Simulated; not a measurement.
What strain does to YSb (zincblende)

Zincblende YSb, relaxed with r2SCAN. The symmetry is F-43m (No. 216, cubic); conventional cell a = 6.937 Å, 41.72 Å³ an atom. Y is surrounded by 4 Sb at 3.00 Å; Sb is surrounded by 4 Y at 3.00 Å.

The axes x, y and z are those of this cell:
```
Y Sb
1.0
     0.00000    3.46826    3.46826
     3.46826    0.00000    3.46826
     3.46826    3.46826    0.00000
Y Sb
1 1
Cartesian
  0.0000 0.0000 0.0000
  1.7341 1.7341 1.7341
```

Unstrained: With PBE the gap is 1.458 eV and direct, at X. With r2SCAN the gap is 1.752 eV and direct, at X. With HSE06 the gap is 2.101 eV and direct, at X. Meshes: PBE 6×6×6, r2SCAN 6×6×6, HSE06 4×4×4. Strains are changes of length per length, and xy shears are angles. After each strain the atoms were relaxed again with r2SCAN within the symmetry that the strain leaves, so tilts or polar shifts that break it weren't tested; points keep the names that they have in the unstrained zone. Values at 0 K without nuclear motion; spin polarisation is off, and the phase may be a hypothetical one.

Changes of the least gap in eV (an overlap counts as a negative gap):
```json
{"strain": "epitaxial -5.86 % in the plane normal to [111], free normal strain +6.96 %", "volume change (%)": "-5.2", "space group": "R3m", "PBE": "-0.313", "r2SCAN": "-0.324", "HSE06": "-0.369", "energy rise, r2SCAN (meV/atom)": "36.1"}
{"strain": "xy shear, engineering strain (angle) +1.85 %", "volume change (%)": "0.0", "space group": "Imm2", "PBE": "-0.054", "r2SCAN": "-0.057", "HSE06": "-0.062", "energy rise, r2SCAN (meV/atom)": "0.3"}
{"strain": "isotropic -1.54 % on every length", "volume change (%)": "-4.5", "space group": "F-43m", "PBE": "-0.051", "r2SCAN": "-0.048", "HSE06": "-0.054", "energy rise, r2SCAN (meV/atom)": "11.7"}
```

Epitaxial -5.86 % in the plane normal to [111], free normal strain +6.96 %. PBE: the gap goes from 1.458 to 1.145 eV (-0.313 eV); least and direct gap lie within 0.04 eV, so its kind isn't settled. HSE06: the gap goes from 2.101 to 1.732 eV (-0.369 eV). Stress change with r2SCAN, compression positive: xx +1.64, yy +1.64, zz +1.64, xy -0.82, xz -0.82, yz -0.82 GPa.

Xy shear, engineering strain (angle) +1.85 %. HSE06: the gap goes from 2.101 to 2.039 eV (-0.062 eV). Stress change with r2SCAN, compression positive: xx 0.00, yy 0.00, zz -0.02, xy -0.14 GPa.

Isotropic -1.54 % on every length. HSE06: the gap goes from 2.101 to 2.047 eV (-0.054 eV). Stress change with r2SCAN, compression positive: xx +2.06, yy +2.06, zz +2.06 GPa. For HSE06, dE_g/d ln V = 1.2 eV over this step.

Spin-orbit coupling is left out, which matters wherever the heavy atoms make up the band edges.

The meshes of the hybrids are coarse, so their gaps aren't converged to the digits shown.

Wall-clock times with 2 atoms in the input: PBE single point (4 runs), 0.79 to 1.7 s each; r2SCAN single point (4 runs), 1.5 to 3.2 s each; HSE06 single point (4 runs), 15 to 39 s each. They ran on 2 to 4 threads of Intel Xeon Platinum 8488C (Sapphire Rapids) or Intel Xeon Platinum 8559C (Emerald Rapids). Launch command of the longest: `dft run input.yaml --threads 2 --pin off --max-ram 2211MiB --backend cpu --events-out ev --progress --plain --runs-dir out`. This isn't a like-for-like benchmark. The hosts were shared, so the times are rough. The program was a development build.
